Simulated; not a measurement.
## Run, Hf₂Ga

input.yaml

```yaml
crystal:
  lattice:
    - [-0.094317, 0.107885, 5.368068]
    - [3.317, -3.247367, 2.556273]
    - [3.454983, 3.291033, -2.675461]
  atoms:
    - { symbol: Ga, position: [0.282368, 0.989912, 0.016441] }
    - { symbol: Ga, position: [0.728918, 0.0086, 0.970456] }
    - { symbol: Hf, position: [0.638793, 0.48732, 0.792995] }
    - { symbol: Hf, position: [0.160226, 0.161585, 0.504574] }
    - { symbol: Hf, position: [0.320925, 0.526054, 0.172394] }
    - { symbol: Hf, position: [0.814604, 0.874436, 0.504696] }
kpoints:
  mp_grid: { grid: [4, 4, 4], shift: [0.5, 0.0, 0.5] }
magnetization:
  spin_polarized: false
scf:
  occupations: { method: fermi_dirac }
  lower_state_search: "off"
  max_iter: 200
hamiltonian:
  pseudopotentials: { kind: paw }
  xc: blyp
basis:
  ecutwfc: 420
  fft_grid_basis: typed
output:
  forces: true
  stress: true
  eigenvalues: true
  bader: true
  populations: true
  elf: true
  write_potential: true
  volumetric_format: npy
  dos:
    e_range: [-12, 8]
    de: 0.05
    projected: { site_lists: { Ga: [Ga], Hf: [Hf] } }
checkpoint:
  read: saved_state
```

The run starts from an earlier solution of this cell. 

Parts of the output:

```
Pseudopotentials: kind: paw
Pseudopotential: Ga, paw, valence charge 13, recommended cutoff 420 eV (normal), Ga.paw
Pseudopotential: Hf, paw, valence charge 26, recommended cutoff 420 eV (normal), Hf.paw
Functional definition: BLYP
  exchange = b88_x(beta = beta)
  correlation = lyp_c(a = a, b = b, c = c, d = d)
Crystal: 6 atoms, lattice volume = 120.712 Å³
Basis set: ecut = 420 eV, 2351 PW (Γ), exchange–correlation on 72×72×80 points (8 copies of the dense FFT grid, shifted against one another)
Bands: 78, of which v1, the nominal top of the filled ones, is band 65 counted from 1 (64 counted from 0)
Symmetry: 1 space group operations
Space group: P1 (ITA 1), of the structure as read, at distance tolerance 4.9e-5 Å
k-points: 32 of 64 (time reversal used)
Initial density: read from a saved state, or passed on in memory by an earlier SCF of this step, an earlier step, the calling program or the single point that the run made first
Functional: x = b88, c = lyp
SCF iter   1: F=—  Δρ=9.89e-4  dr2=1.08e-3
SCF iter   2: F=—  Δρ=5.85e-4  dr2=3.71e-4
SCF iter   3: F=—  Δρ=1.84e-4  dr2=5.69e-5
SCF iter   4: F=—  Δρ=9.57e-5  dr2=1.32e-5
SCF iter   5: F=—  Δρ=3.51e-5  dr2=1.89e-6
SCF iter   6: F=—  Δρ=1.28e-5  dr2=2.87e-7
SCF iter   7: F=-70566.8164 eV  Δρ=7.54e-6  dr2=6.60e-8
Free energy (F): -70566.8164 eV
Harris-Foulkes:  -70566.8164 eV  (|F-HF|=2.22e-8)
Internal energy: -70566.6144 eV  (E = F + TS)
E sigma→0 (E₀):  -70566.7154 eV
Entropy (-TS):   -0.2021 eV (-33.678 meV/atom)
Fermi energy:    17.8464 eV
--- Per-component energies (eV) ---
  E_band       = 107.0350
  E_kinetic    = 1930.4102
  E_local      = -24176.2346  (includes V_loc(G=0)·N_el)
  E_nonlocal   = -4151.7450
  E_hartree    = 11381.5219
  E_xc         = -1328.2793
  E_vxc        = -1162.2854  (∫ρ·V_xc dr)
  E_paw        = -31808.2721  (= ΣΔE_a)
  E_vpaw       = 4903.8612  (= ΣTr[D̂ρ^β])
  E_aug_tail   = -0.0003  (compensation charges beyond the density's cutoff)
  E_ewald      = -22414.3740
  E_core_change = 0.3588  (= ΣΔE_core)
  E_smearing   = -0.2021  (= −TS)
--- Forces (eV/Å), atoms counted from 1 ---
  atom   1  Ga     0.0877    -1.0333    -0.4838
  atom   2  Ga     0.7048     1.2346    -0.3013
  atom   3  Hf     0.2917    -0.7977     0.5472
  atom   4  Hf     0.3334    -1.4870     0.5075
  atom   5  Hf    -0.1636     1.0734    -0.2941
  atom   6  Hf    -1.2540     1.0100     0.0245
--- Stress (GPa, compression-positive) ---
        1.9037       1.9846       3.1850
        1.9846       6.9830      -4.5538
        3.1850      -4.5538       7.8719
  P = ⅓ Tr σ = 5.5862 GPa (55.862 kbar)
--- Bader charges: 6 sites ---
  site symbol  charge [e]  shift [e]
     0     Ga     -1.3006     0.0001
     1     Ga     -1.3182     0.0001
     2     Hf      0.5841     0.0000
     3     Hf      0.6675     0.0000
     4     Hf      0.6899     0.0000
     5     Hf      0.6773     0.0001
```

Absolute energies hang on the potentials; compare differences alone.

Origin: a cell with some sites substituted, so it need not be a known compound. Caveats: the k mesh is coarse if the cell is a metal; atoms or cell far from equilibrium; forces of this functional can be a tenth off on these datasets.

Timing: the run behind this (6 atoms in its input) took 86 s of wall time on 2 threads (processor not recorded). The program was a development build.
